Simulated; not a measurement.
Ribbons are cut from the relaxed ZnSe monolayer (P3m1, bond 2.37 Å, gap on the mesh 1.81 eV); N counts dimer lines (armchair) or zigzag chains, and the edge energy is per length, the mean of both edges over the sheet.

Level of theory: DFT PBE, scalar-relativistic, plane waves, PAW.

Settings: cutoff 420 eV, Γ-centred mesh 1×1×5 on the computed 12-atom cell, Gaussian smearing of 0.05 eV; no spin polarisation.

Start (armchair, N = 6):

```
Zn Se
1.0
    19.20000    0.00000    0.00000
     0.00000    9.50000    0.00000
     0.00000    0.00000    7.08266
Zn Se
6 6
Direct
  0.76622 0.48852 0.33333
  0.55324 0.48852 0.33333
  0.65973 0.48852 0.83333
  0.34027 0.48852 0.33333
  0.44676 0.48852 0.83333
  0.23378 0.48852 0.83333
  0.65973 0.51148 0.16667
  0.76622 0.51148 0.66667
  0.44676 0.51148 0.16667
  0.55324 0.51148 0.66667
  0.23378 0.51148 0.16667
  0.34027 0.51148 0.66667
```

Problem. What does the relaxation give?

Solution. The free energy falls by 209 meV/atom. It ends far from its start (an atom moved by over half a bond, or the period changed much).

```
edge energy (eV/Å)   : 0.047
period (Å)           : 6.450
gap on the mesh (eV) : 2.54
```

Relaxed structure:
```
Zn Se
1.0
    19.20000    0.00000    0.00000
     0.00000    9.50000    0.00000
     0.00000    0.00000    6.45045
Zn Se
6 6
Direct
  0.69704 0.57534 0.38597
  0.54023 0.43296 0.31975
  0.65075 0.49295 0.81624
  0.34925 0.49295 0.31624
  0.45977 0.43296 0.81975
  0.30296 0.57534 0.88597
  0.61092 0.60511 0.13995
  0.76018 0.55278 0.67754
  0.43662 0.34086 0.16055
  0.56338 0.34086 0.66055
  0.23982 0.55278 0.17754
  0.38908 0.60511 0.63995
```

The gap is read on a mesh, which can miss the band edges, so it can be too wide.

Edges run without spin may have a lower magnetic state.

It took 2.3 min on 4 threads of AMD EPYC 9R45 96-Core Processor (Zen 5), on a shared host, peak memory 2.1 GiB.